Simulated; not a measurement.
**Structures of ScNb: which is lowest?**

Plane-wave DFT with scalar-relativistic PAW potentials, cutoff 420 eV, Γ-centred meshes chosen by cell and gap, Gaussian smearing with energies taken to zero width. Every cell was relaxed (cell and atoms) in a run of its own, within the symmetry of its start. Functional: PBE.

Relaxed structures (starts from databases or built by putting these elements on another compound's sites):
A. Pmmn, 4 atoms in the computed cell, a = 3.532 Å, b = 4.537 Å, c = 5.086 Å; sites (symmetry × multiplicity) Sc mm2 × 2, Nb mm2 × 2; start: built
B. Pmma, 4 atoms in the computed cell, a = 4.918 Å, b = 2.988 Å, c = 5.606 Å; sites (symmetry × multiplicity) Sc mm2 × 2, Nb mm2 × 2; start: built
C. Pm-3m, 2 atoms in the computed cell, a = 3.430 Å; sites (symmetry × multiplicity) Sc m-3m × 1, Nb m-3m × 1; start: built
D. Fd-3m, 4 atoms in the computed cell, a = 6.861 Å; sites (symmetry × multiplicity) Sc -43m × 8, Nb -43m × 8; start: built

Rank them by energy. Could pressure change the order?

```csv
structure,group,E − E(lowest) (meV/atom),V (Å³/atom),gap on mesh (eV)
B,Pmma,0.0,20.59,0.00
D,Fd-3m,3.5,20.19,0.00
A,Pmmn,26.5,20.37,0.00
C,Pm-3m,219,20.17,0.00
```

B and D are level within the 5 meV/atom that separate runs leave open. The two lowest differ in volume by under 3 %, too little for a first-order estimate of what pressure does to that pair (other pairs aren't weighed here). Other structures may lie lower than all of these, and vibrations aren't counted.

Time and hardware: 4 timed runs behind this (PBE cell relaxation; inputs of 2 to 4 atoms) needed 30 s to 3.9 min of wall time each, on one thread of Arm Neoverse V2 or Intel Xeon at 2.7 GHz. Launch command: `dft run input.yaml --threads 1 --pin off --max-ram 2560MiB --backend cpu --events-out ev --progress --plain --runs-dir out`. The hosts were shared, and the program was a development build.
